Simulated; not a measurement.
# ScGe₄ (P2)

Computed with an electronic-structure code, DFT PBE, scalar-relativistic, plane waves, PAW.

Plane waves to 420 eV, a k mesh through Γ of 10×6×10 on the computed 5-atom cell and Gaussian smearing (0.10 eV); no spin polarisation.

The structure is relaxed at this level of theory with its symmetry kept, and needn't be the ground state of this composition.

```
Sc Ge
1.0
     4.00595    0.00000   -0.03436
     0.00000    6.22558    0.00000
    -0.14447    0.00000    4.20214
Sc Ge
1 4
Direct
  0.50000 0.48639 0.50000
  0.79859 0.87787 0.72570
  0.50000 0.18861 0.00000
  0.20141 0.87787 0.27430
  0.00000 0.48675 0.00000
```

- Space group: P2 (No. 3)
- Volume per atom: 20.95 Å³
- Formation energy from the elements' standard states (uncorrected): -0.073 eV/atom
- Kohn–Sham band gap: none (metal)
- Density of states at the Fermi level: 3.1 states/eV per cell
- Orbital (Löwdin) character within 0.5 eV of the Fermi level: Ge 4p 54 %, Sc 3d 32 %, Ge 4s 11 %
- Bader charge by site (e): Sc (1 in the cell) 1.42, Ge (2 in the cell) -0.14, Ge (1 in the cell) -0.40, Ge (1 in the cell) -0.74

The cell was found from a structure generator's guess, not taken from experiment. Löwdin shares on free-atom orbitals overweight diffuse shells.

Wall times with 5 atoms in the input, where recorded: PBE single point, 6.4 min; PBE cell relaxation, 17 min. They ran on one thread of Arm Neoverse V1. The times give a sense of scale, and aren't a controlled comparison. The hosts were shared, and the program was a development build.
